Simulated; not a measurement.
Geometry optimisation: input, command and trajectory.

```yaml
crystal:
  lattice:
    - [3.7034684634, 0.0, 0.0]
    - [-1.8517342317, 3.2072977714, 0.0]
    - [0.0, 0.0, 14.4049736433]
  atoms:
    - { symbol: Tl, position: [0.3333333333, 0.6666666667, 0.6275] }
    - { symbol: Tl, position: [0.6666666667, 0.3333333333, 0.1275] }
    - { symbol: Tl, position: [0.3333333333, 0.6666666667, 0.8725] }
    - { symbol: Tl, position: [0.6666666667, 0.3333333333, 0.3725] }
    - { symbol: Te, position: [0.3333333333, 0.6666666667, 0.25] }
    - { symbol: Te, position: [0.6666666667, 0.3333333333, 0.75] }
basis:
  ecutwfc: 420
kpoints:
  mp_grid: { grid: [6, 6, 2] }
hamiltonian:
  xc: pbe
scf:
  occupations: { method: gaussian, width: 0.1 }
  lower_state_search: "off"
output:
  forces: true
  stress: true
  eigenvalues: true
relax:
  adjacent_minimum: "off"
  f_tol: 0.04
  max_steps: 70
  cell: { stress_tol: 0.4 }
```

```bash
dft run input.yaml --threads 1 --pin off --max-ram 2560MiB --backend cpu --events-out ev --progress --plain --runs-dir out
```

Method: DFT PBE, scalar-relativistic, plane waves, PAW.

Of 11 frames 10 are shown, positions in Å and forces in eV/Å; the SCF threshold varies from step to step. Steps run on the plane waves of an earlier cell, with a Pulay correction in the pressure. The basis is chosen afresh for the last frame, the zero of the energies, and at times for earlier ones too; energy and pressure step there, also at an unchanged geometry. Here that happened at step 8 (-18 meV/atom, 0.9 GPa); the frames before carry an error of that size.

```xyz
6
Lattice="3.7035 0.0000 0.0000 -1.8517 3.2073 0.0000 0.0000 0.0000 14.4050" Properties=species:S:1:pos:R:3:forces:R:3 pbc="T T T" step=1 free_energy_over_end_meV_per_atom=862.20 pressure_GPa=24.26
Tl    0.0000    2.1382    9.0391    0.0000    0.0000   -3.7807
Tl    1.8517    1.0691    1.8366    0.0000    0.0000   -3.7807
Tl    0.0000    2.1382   12.5683    0.0000    0.0000    3.7807
Tl    1.8517    1.0691    5.3659    0.0000    0.0000    3.7807
Te    0.0000    2.1382    3.6012    0.0000    0.0000    0.0000
Te    1.8517    1.0691   10.8037    0.0000    0.0000    0.0000
6
Lattice="3.8778 0.0000 0.0000 -1.9389 3.3583 0.0000 0.0000 0.0000 14.9956" Properties=species:S:1:pos:R:3:forces:R:3 pbc="T T T" step=2 free_energy_over_end_meV_per_atom=227.87 pressure_GPa=7.06
Tl    0.0000    2.2389    9.2067    0.0000    0.0000   -0.7979
Tl    1.9389    1.1194    1.7089    0.0000    0.0000   -0.7979
Tl    0.0000    2.2389   13.2866    0.0000    0.0000    0.7979
Tl    1.9389    1.1194    5.7889    0.0000    0.0000    0.7979
Te    0.0000    2.2389    3.7489    0.0000    0.0000    0.0000
Te    1.9389    1.1194   11.2467    0.0000    0.0000    0.0000
6
Lattice="4.0583 0.0000 0.0000 -2.0291 3.5145 0.0000 0.0000 0.0000 15.2162" Properties=species:S:1:pos:R:3:forces:R:3 pbc="T T T" step=3 free_energy_over_end_meV_per_atom=110.63 pressure_GPa=3.43
Tl    0.0000    2.3430    9.3711    0.0000    0.0000   -0.2582
Tl    2.0291    1.1715    1.7630    0.0000    0.0000   -0.2582
Tl    0.0000    2.3430   13.4532    0.0000    0.0000    0.2582
Tl    2.0291    1.1715    5.8451    0.0000    0.0000    0.2582
Te    0.0000    2.3430    3.8040    0.0000    0.0000    0.0000
Te    2.0291    1.1715   11.4121    0.0000    0.0000    0.0000
6
Lattice="4.2415 0.0000 0.0000 -2.1208 3.6733 0.0000 0.0000 0.0000 15.0929" Properties=species:S:1:pos:R:3:forces:R:3 pbc="T T T" step=4 free_energy_over_end_meV_per_atom=49.96 pressure_GPa=1.32
Tl    0.0000    2.4488    9.3245    0.0000    0.0000   -0.1156
Tl    2.1208    1.2244    1.7780    0.0000    0.0000   -0.1156
Tl    0.0000    2.4488   13.3149    0.0000    0.0000    0.1156
Tl    2.1208    1.2244    5.7684    0.0000    0.0000    0.1156
Te    0.0000    2.4488    3.7732    0.0000    0.0000    0.0000
Te    2.1208    1.2244   11.3197    0.0000    0.0000    0.0000
6
Lattice="4.3892 0.0000 0.0000 -2.1946 3.8011 0.0000 0.0000 0.0000 14.6609" Properties=species:S:1:pos:R:3:forces:R:3 pbc="T T T" step=5 free_energy_over_end_meV_per_atom=36.41 pressure_GPa=-0.35
Tl    0.0000    2.5341    9.0386    0.0000    0.0000   -0.0552
Tl    2.1946    1.2670    1.7081    0.0000    0.0000   -0.0552
Tl    0.0000    2.5341   12.9528    0.0000    0.0000    0.0552
Tl    2.1946    1.2670    5.6224    0.0000    0.0000    0.0552
Te    0.0000    2.5341    3.6652    0.0000    0.0000    0.0000
Te    2.1946    1.2670   10.9957    0.0000    0.0000    0.0000
6
Lattice="4.3744 0.0000 0.0000 -2.1872 3.7884 0.0000 0.0000 0.0000 13.9507" Properties=species:S:1:pos:R:3:forces:R:3 pbc="T T T" step=7 free_energy_over_end_meV_per_atom=32.33 pressure_GPa=0.03
Tl    0.0000    2.5256    8.4938    0.0000    0.0000    0.0149
Tl    2.1872    1.2628    1.5185    0.0000    0.0000    0.0149
Tl    0.0000    2.5256   12.4323    0.0000    0.0000   -0.0149
Tl    2.1872    1.2628    5.4569    0.0000    0.0000   -0.0149
Te    0.0000    2.5256    3.4877    0.0000    0.0000    0.0000
Te    2.1872    1.2628   10.4631    0.0000    0.0000    0.0000
6
Lattice="4.3744 0.0000 0.0000 -2.1872 3.7884 0.0000 0.0000 0.0000 13.9507" Properties=species:S:1:pos:R:3:forces:R:3 pbc="T T T" step=8 free_energy_over_end_meV_per_atom=14.00 pressure_GPa=0.96
Tl    0.0000    2.5256    8.4938    0.0000    0.0000    0.0160
Tl    2.1872    1.2628    1.5185    0.0000    0.0000    0.0160
Tl    0.0000    2.5256   12.4323    0.0000    0.0000   -0.0160
Tl    2.1872    1.2628    5.4569    0.0000    0.0000   -0.0160
Te    0.0000    2.5256    3.4877    0.0000    0.0000    0.0000
Te    2.1872    1.2628   10.4631    0.0000    0.0000    0.0000
6
Lattice="4.5040 0.0000 0.0000 -2.2520 3.9006 0.0000 0.0000 0.0000 13.7676" Properties=species:S:1:pos:R:3:forces:R:3 pbc="T T T" step=9 free_energy_over_end_meV_per_atom=1.63 pressure_GPa=0.27
Tl    0.0000    2.6004    8.3969    0.0000    0.0000    0.0152
Tl    2.2520    1.3002    1.5131    0.0000    0.0000    0.0152
Tl    0.0000    2.6004   12.2545    0.0000    0.0000   -0.0152
Tl    2.2520    1.3002    5.3707    0.0000    0.0000   -0.0152
Te    0.0000    2.6004    3.4419    0.0000    0.0000    0.0000
Te    2.2520    1.3002   10.3257    0.0000    0.0000    0.0000
6
Lattice="4.5999 0.0000 0.0000 -2.2999 3.9836 0.0000 0.0000 0.0000 13.5831" Properties=species:S:1:pos:R:3:forces:R:3 pbc="T T T" step=10 free_energy_over_end_meV_per_atom=0.41 pressure_GPa=-0.14
Tl    0.0000    2.6557    8.2868    0.0000    0.0000    0.0205
Tl    2.2999    1.3279    1.4953    0.0000    0.0000    0.0205
Tl    0.0000    2.6557   12.0878    0.0000    0.0000   -0.0205
Tl    2.2999    1.3279    5.2963    0.0000    0.0000   -0.0205
Te    0.0000    2.6557    3.3958    0.0000    0.0000    0.0000
Te    2.2999    1.3279   10.1873    0.0000    0.0000    0.0000
6
Lattice="4.5999 0.0000 0.0000 -2.2999 3.9836 0.0000 0.0000 0.0000 13.5831" Properties=species:S:1:pos:R:3:forces:R:3 pbc="T T T" step=11 free_energy_over_end_meV_per_atom=0.00 pressure_GPa=-0.15
Tl    0.0000    2.6557    8.2868    0.0000    0.0000    0.0206
Tl    2.2999    1.3279    1.4953    0.0000    0.0000    0.0206
Tl    0.0000    2.6557   12.0878    0.0000    0.0000   -0.0206
Tl    2.2999    1.3279    5.2963    0.0000    0.0000   -0.0206
Te    0.0000    2.6557    3.3958    0.0000    0.0000    0.0000
Te    2.2999    1.3279   10.1873    0.0000    0.0000    0.0000
```

The start puts this composition into another compound's structure type, which needn't suit it. The cell swells from 28.5 to 41.5 Å³ an atom, so the end can be far from any stable crystal. At the end the space group is P6_3/mmc (tolerance 0.05 Å).

Time: 60 s on 1 thread of Intel(R) Xeon(R) 6975P-C (Granite Rapids), on a shared host, peak memory 0.56 GiB.

The k mesh is coarse. Spin–orbit coupling is left out, which can shift energies with elements as heavy as these. The cell holds layers, and where no dispersion correction was added their binding is poorly described.